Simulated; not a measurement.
Theory: DFT PBE, scalar-relativistic, plane waves, PAW. All cells share a 420 eV cutoff and Γ-centred k meshes spaced at most about 0.3 Å⁻¹ (about 0.25 or finer for metals, 2π included). No spin polarisation.

All energies are static (0 K, no zero-point motion).

Two forms of Zn2S were relaxed alike.

A.

Space group P-4m2 (No. 115). a = 3.665 Å, b = 3.665 Å, c = 12.791 Å, α = 90.00°, β = 90.00°, γ = 90.00°
```json
{"atom": "Zn", "site": "2g", "symmetry": "2mm.", "x": "0.5000", "y": "0.0000", "z": "0.8879"}
{"atom": "Zn", "site": "2g", "symmetry": "2mm.", "x": "0.5000", "y": "0.0000", "z": "0.5450"}
{"atom": "Zn", "site": "2g", "symmetry": "2mm.", "x": "0.5000", "y": "0.0000", "z": "0.3432"}
{"atom": "S", "site": "1a", "symmetry": "-4m2", "x": "0.0000", "y": "0.0000", "z": "0.0000"}
{"atom": "S", "site": "2f", "symmetry": "2mm.", "x": "0.5000", "y": "0.5000", "z": "0.2249"}
```

B.

Space group P4/nmm:1 (No. 129). a = 3.512 Å, b = 3.512 Å, c = 8.484 Å, α = 90.00°, β = 90.00°, γ = 90.00°
```
atom  site  symmetry       x       y       z
  Zn    2c       4mm  0.5000  0.0000  0.6548
  Zn    2c       4mm  0.0000  0.5000  0.9571
   S    2c       4mm  0.0000  0.5000  0.6666
```

Task: Which would you expect to be lower, and how large is the difference?

Result: A is lower, by 126 meV/atom. A has space group P-4m2 (No. 115), 19.1 Å³/atom and no gap on its mesh; B has space group P4/nmm (No. 129), 17.4 Å³/atom and no gap. Counting S atoms around Zn (those within 1.25 times the shortest such distance or 1.15 times the sum of covalent radii, 1.27 where that leaves under three; a plus sign parts nearer from farther groups; the shortest distance is added where it exceeds 1.18 times the sum of covalent radii; a slash parts the counts of unlike sites), A has Zn 2/2 from 3.5 Å/4 and B has Zn 1/4+1. The lower one is the more open, so pressure narrows the difference. In A, around Zn on its first site lie 4 S at 2.33 Å and 12 Zn at 3.67–3.93 Å; Zn on its second site has 1 Zn at 2.58 Å and 8 Zn at 2.84–2.96 Å; around S on a site of symmetry -4m2 lie 4 Zn at 2.33 Å; 2 more sites not described. In B, Zn on its first site has 4 S at 2.49 Å, 1 S at 2.73 Å, 1 Zn at 3.29 Å and 12 Zn at 3.51–3.62 Å; Zn on its second site has 1 S at 2.46 Å and 4 Zn at 2.59 Å; around S lie 5 Zn at 2.46–2.49 Å and 1 Zn at 2.73 Å. Both come from invented guesses. The lowest form computed isn't among them: it has space group C2 (No. 5), 19.8 Å³/atom and lies 30 meV/atom below the best shown.

Cells relaxed within their symmetry can be saddle points. Some candidate types were left out of the draw beforehand, so a known form may be missing.
